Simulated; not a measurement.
HfBrF3: rattling a relaxed structure

It was reached by relaxing an invented guess, and it needn't be the stable form of this composition.

All numbers below come from an electronic-structure code, DFT PBE, scalar-relativistic, plane waves, PAW. Settings: cutoff 420 eV, Γ-centred mesh 6×6×6 on the computed 5-atom cell, Gaussian smearing of 0.02 eV; no spin polarisation.

The cell below (5 atoms, space group R3m (No. 160)) is relaxed within its symmetry.

```
Hf Br F
1.0
     3.09686    1.78797    2.21884
    -3.09686    1.78797    2.21884
     0.00000   -3.57595    2.21884
Hf Br F
1 1 3
Direct
  0.16989 0.16989 0.16989
  0.78352 0.78352 0.78352
  0.26635 0.70559 0.26635
  0.26635 0.26635 0.70559
  0.70559 0.26635 0.26635
```

For the test a repeat of it with 10 atoms (edges 4.21, 4.21, 8.42 Å) was strained at random (σ = 1.5 % a component), the atoms were moved at random (σ = 0.05 Å), and all was relaxed again on a coarse 4×4×2 mesh (in the run’s order of axes) with 0.10 eV smearing, with no symmetry imposed.

Spin–orbit coupling, which can matter for Hf, is left out.

**Question.** Is the structure stable against such a distortion?

**Answer.** It returns, within 1 meV/atom of the unmoved cell on that mesh and with the same symmetry when read at 0.1 Å (P1 at 0.01 Å, so small strains and shifts remain). No instability shows in this cell; modes of other wave vectors, which need another repeat, aren't tested.

Wall-clock times, where recorded: PBE single point (10 atoms), 6.4 s; PBE cell relaxation (2 runs, 5 to 10 atoms), 21 to 61 s each. They ran on one thread of Intel Xeon Platinum 8488C (Sapphire Rapids). Launch command: `dft run input.yaml --threads 1 --pin off --max-ram 2560MiB --backend cpu --events-out ev --progress --plain --runs-dir out`. This isn't a like-for-like benchmark. The hosts were shared, and the program was a development build.
